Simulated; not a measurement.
All numbers below come from DFT PBE, scalar-relativistic, plane waves, PAW. All cells share a 420 eV cutoff and Γ-centred k meshes spaced at most about 0.3 Å⁻¹ (about 0.25 or finer for metals, 2π included). No spin polarisation in the final relaxations.

All energies are static (0 K, no zero-point motion).

Two relaxed structures of Ru2F:

1.

Space group Fm-3m (No. 225). a = 5.480 Å, b = 5.480 Å, c = 5.480 Å, α = 90.00°, β = 90.00°, γ = 90.00°
| atom | site | symmetry | x | y | z |
| --- | --- | --- | --- | --- | --- |
| Ru | 8c | -43m | 0.2500 | 0.2500 | 0.7500 |
| F | 4a | m-3m | 0.0000 | 0.0000 | 0.0000 |

2.

Space group P6/mmm (No. 191). a = 4.229 Å, b = 4.229 Å, c = 2.578 Å, α = 90.00°, β = 90.00°, γ = 120.00°
| atom | site | symmetry | x | y | z |
| --- | --- | --- | --- | --- | --- |
| Ru | 2d | -6m2 | 0.3333 | 0.6667 | 0.5000 |
| F | 1a | 6/mmm | 0.0000 | 0.0000 | 0.0000 |

Task: Which would you expect to be lower, and how large is the difference?

Result: Cell 2 is lower, by 0.71 eV/atom. Cell 1 has the anti-fluorite type, space group Fm-3m (No. 225), 13.7 Å³/atom and no gap on its mesh; cell 2 has space group P6/mmm (No. 191), 13.3 Å³/atom and no gap. Counting F atoms around Ru (those within 1.25 times the shortest such distance or 1.15 times the sum of covalent radii; the shortest distance is added where it is long for a bond), cell 1 has Ru 4 and cell 2 has Ru 6 from 2.8 Å. The denser one is the lower, and pressure would at first widen the difference. Even the lower one lies +0.38 eV/atom against the reference forms of the elements (uncorrected), so neither is stable at this level. Both come from invented guesses. A third cell relaxed alike, in P2_1/m, lies 0.48 eV/atom below the lower of the two; the P6/mmm cell fell into it when its atoms were moved at random.

In Fm-3m, P6/mmm an odd number of electrons in the primitive cell allows no gap without spin; a larger cell or a magnetic state could open one. Cells relaxed within their symmetry can be saddle points.

Cost: 3 of the runs behind this (PBE cell relaxation; inputs of 3 to 6 atoms) took 16 s to 2.7 min of wall time each, on one thread of Intel Xeon Platinum 8488C (Sapphire Rapids). Launch command: `dft run input.yaml --threads 1 --pin off --max-ram 2560MiB --backend cpu --events-out ev --progress --plain --runs-dir out`. The hosts were shared, and the program was a development build.
